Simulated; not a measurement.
An input and the part of its output that reports the observables at the nuclei.

The cell is a refined structure from the COD whose atoms were relaxed with PBE, the cell held.

```yaml
crystal:
  lattice:
    - [7.029, 0.0, 0.0]
    - [-2.8653918903, 7.0682853872, 0.0]
    - [-0.5496514703, -3.1959130727, 8.6821568111]
  atoms:
    - { symbol: Bi, position: [0.6696203016, 0.3747867726, 0.4931696323] }
    - { symbol: Bi, position: [0.3303796984, 0.6252132274, 0.5068303677] }
    - { symbol: Bi, position: [0.4370799902, 0.288763861, 0.0864631324] }
    - { symbol: Bi, position: [0.5629200098, 0.711236139, 0.9135368676] }
    - { symbol: Bi, position: [0.1916917408, 0.1947694339, 0.673061762] }
    - { symbol: Bi, position: [0.8083082592, 0.8052305661, 0.326938238] }
    - { symbol: P, position: [0.0480065466, 0.7697627601, 0.7561243323] }
    - { symbol: P, position: [0.9519934534, 0.2302372399, 0.2438756677] }
    - { symbol: P, position: [0.3490265235, 0.9026152985, 0.2596833488] }
    - { symbol: P, position: [0.6509734765, 0.0973847015, 0.7403166512] }
    - { symbol: Pb, position: [0.0, 0.5, 0.0] }
    - { symbol: O, position: [0.5565304119, 0.5305953626, 0.3650394939] }
    - { symbol: O, position: [0.4434695881, 0.4694046374, 0.6349605061] }
    - { symbol: O, position: [0.1342738353, 0.7647017163, 0.2837016496] }
    - { symbol: O, position: [0.8657261647, 0.2352982837, 0.7162983504] }
    - { symbol: O, position: [0.214389126, 0.6803488281, 0.7588217202] }
    - { symbol: O, position: [0.785610874, 0.3196511719, 0.2411782798] }
    - { symbol: O, position: [0.3232202551, 0.4064496839, 0.9019806795] }
    - { symbol: O, position: [0.6767797449, 0.5935503161, 0.0980193205] }
    - { symbol: O, position: [0.8719634636, 0.6680144526, 0.8364812206] }
    - { symbol: O, position: [0.1280365364, 0.3319855474, 0.1635187794] }
    - { symbol: O, position: [0.3554739541, 0.8339801778, 0.0856614901] }
    - { symbol: O, position: [0.6445260459, 0.1660198222, 0.9143385099] }
    - { symbol: O, position: [0.3745288343, 0.1251393334, 0.3166102805] }
    - { symbol: O, position: [0.6254711657, 0.8748606666, 0.6833897195] }
    - { symbol: O, position: [0.9578103131, 0.7152291636, 0.582358508] }
    - { symbol: O, position: [0.0421896869, 0.2847708364, 0.417641492] }
    - { symbol: O, position: [0.5244874328, 0.8835444104, 0.3563908204] }
    - { symbol: O, position: [0.4755125672, 0.1164555896, 0.6436091796] }
    - { symbol: O, position: [0.1456819716, 1.0026932269, 0.8360129208] }
    - { symbol: O, position: [0.8543180284, -0.0026932269, 0.1639870792] }
kpoints:
  mp_grid: { grid: [3, 3, 3] }
scf:
  occupations: { method: fermi_dirac, width: 0.02 }
hamiltonian:
  xc: r2scan
  pseudopotentials: { kind: paw }
output:
  forces: true
  stress: true
  populations: true
  efg:
    quadrupole_moments_barn: { Bi: -0.516, O: -0.02558 }
    contact_densities: true
  write_density: true
  write_potential: true
  elf: true
  volumetric_format: npy
```

```sh
dft run input.yaml --threads 1 --pin off --max-ram 3072MiB --backend cpu --events-out ev --progress --plain --runs-dir out
```

Of the output, the block on the nuclei alone is shown; the set-up, the SCF iterations, energies, forces and stress are cut. One atom of each set with nearly equal values is shown.

```
--- PAW observables at the nuclei: V_zz in 10²¹ V/m², potentials from the cell's mean, atoms counted from 1 ---
  atom   1  Bi V_zz =   -39.842346   η = 0.2378   by run symmetry: allowed   C_q = +497.1060 MHz
            electrostatic potential = -17828.400550 V   contact ρ = 17899314.816198 e/Å³
  atom   3  Bi V_zz =   -30.565334   η = 0.2740   by run symmetry: allowed   C_q = +381.3583 MHz
            electrostatic potential = -17828.167620 V   contact ρ = 17899444.310899 e/Å³
  atom   5  Bi V_zz =   -55.540819   η = 0.4852   by run symmetry: allowed   C_q = +692.9731 MHz
            electrostatic potential = -17828.342699 V   contact ρ = 17899222.093855 e/Å³
  atom   7  P  V_zz =    +0.547517   η = 0.8013   by run symmetry: allowed
            electrostatic potential = -1493.246215 V   contact ρ = 15982.802792 e/Å³
  atom   9  P  V_zz =    +0.744727   η = 0.6417   by run symmetry: allowed
            electrostatic potential = -1493.204288 V   contact ρ = 15982.693353 e/Å³
  atom  11  Pb V_zz =    -6.409860   η = 0.8827   by run symmetry: allowed
            electrostatic potential = -17479.232683 V   contact ρ = 16525959.476144 e/Å³
  atom  12  O  V_zz =    -2.723000   η = 0.3793   by run symmetry: allowed   C_q = +1.6842 MHz
            electrostatic potential = -625.465813 V   contact ρ = 2153.796726 e/Å³
  atom  14  O  V_zz =    +8.654280   η = 0.0231   by run symmetry: allowed   C_q = -5.3529 MHz
            electrostatic potential = -625.552987 V   contact ρ = 2152.282400 e/Å³
  atom  16  O  V_zz =    +8.627819   η = 0.4044   by run symmetry: allowed   C_q = -5.3365 MHz
            electrostatic potential = -625.588629 V   contact ρ = 2152.193337 e/Å³
  atom  18  O  V_zz =    -5.269870   η = 0.7823   by run symmetry: allowed   C_q = +3.2595 MHz
            electrostatic potential = -625.341698 V   contact ρ = 2153.896921 e/Å³
  atom  20  O  V_zz =    +9.134743   η = 0.2543   by run symmetry: allowed   C_q = -5.6500 MHz
            electrostatic potential = -625.492197 V   contact ρ = 2152.000683 e/Å³
  atom  22  O  V_zz =    +8.575388   η = 0.0469   by run symmetry: allowed   C_q = -5.3041 MHz
            electrostatic potential = -625.538567 V   contact ρ = 2152.231104 e/Å³
  atom  24  O  V_zz =    +8.362709   η = 0.4542   by run symmetry: allowed   C_q = -5.1725 MHz
            electrostatic potential = -625.434849 V   contact ρ = 2152.338626 e/Å³
  atom  26  O  V_zz =    +8.147752   η = 0.6196   by run symmetry: allowed   C_q = -5.0396 MHz
            electrostatic potential = -625.556161 V   contact ρ = 2152.487577 e/Å³
  atom  28  O  V_zz =    +9.573554   η = 0.2021   by run symmetry: allowed   C_q = -5.9215 MHz
            electrostatic potential = -625.362333 V   contact ρ = 2151.768189 e/Å³
  atom  30  O  V_zz =    +8.586591   η = 0.6491   by run symmetry: allowed   C_q = -5.3110 MHz
            electrostatic potential = -625.474723 V   contact ρ = 2152.221497 e/Å³
```

The run took 4.1 min of wall time (4.1 min of CPU time) and 2.2 GiB at its peak, on 1 thread of Arm Neoverse V1 (aarch64; 8 cores open to the job, memory cap 3.0 GiB, no GPU), a shared host with a load of 0.4 a core.

The largest force is 0.6 eV/Å, so the atoms aren't at the calculated equilibrium and relaxing them would move these values. Spin–orbit coupling is left out, which by the program's warning shifts gradients at and beside Bi and Pb by some per cent, and by up to a factor of two.
